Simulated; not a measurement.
Level of theory: DFT PBE, scalar-relativistic, plane waves, PAW. Settings: cutoff 420 eV, Γ-centred meshes spaced at most about 0.3 Å⁻¹, and about 0.25 Å⁻¹ or finer for metals (2π included), Gaussian smearing. No spin polarisation in the final relaxations.

Temperature and zero-point effects are left out. All come from trial cells, and lower structures may exist.

**Question.** These unrelaxed guesses for TaTi3N4 are each relaxed within their symmetry. Order them by the energy at which they end, lowest first.
A.

```
CELL_PARAMETERS angstrom
4.65227 0.00000 0.00000
0.00000 4.65227 0.00000
0.00000 0.00000 4.65227
ATOMIC_POSITIONS crystal
Ti 0.00000 0.00000 0.50000
Ti 0.50000 0.00000 0.00000
Ti 0.00000 0.50000 0.00000
Ta 0.50000 0.50000 0.50000
N 0.50000 0.50000 0.00000
N 0.00000 0.50000 0.50000
N 0.50000 0.00000 0.50000
N 0.00000 0.00000 0.00000
```

B.

```
CELL_PARAMETERS angstrom
3.30283 0.00000 0.00000
-1.65142 2.86034 0.00000
0.00000 0.00000 10.65836
ATOMIC_POSITIONS crystal
Ti 0.00000 0.00000 0.00000
Ti 0.00000 0.00000 0.25000
Ti 0.00000 0.00000 0.75000
Ta 0.00000 0.00000 0.50000
N 0.33333 0.66667 0.12500
N 0.33333 0.66667 0.62500
N 0.66667 0.33333 0.37500
N 0.66667 0.33333 0.87500
```

**Answer.** A (ends in Pm-3m, 0 meV/atom), B (ends in P-3m1, 194 meV/atom).

Spin–orbit coupling, which can matter for Ta, is left out. Cells relaxed within their symmetry can be saddle points. Some types were kept out of the candidates beforehand, so the set may lack a known form.

Cost: of two of the runs behind this (PBE cell relaxation; inputs of 8 atoms), the shorter took 20 s of wall time and the longer 46 s, on one thread of Intel Xeon 6975P-C (Granite Rapids). Launch command: `dft run input.yaml --threads 1 --pin off --max-ram 2560MiB --backend cpu --events-out ev --progress --plain --runs-dir out`. The hosts were shared, and the program was a development build.
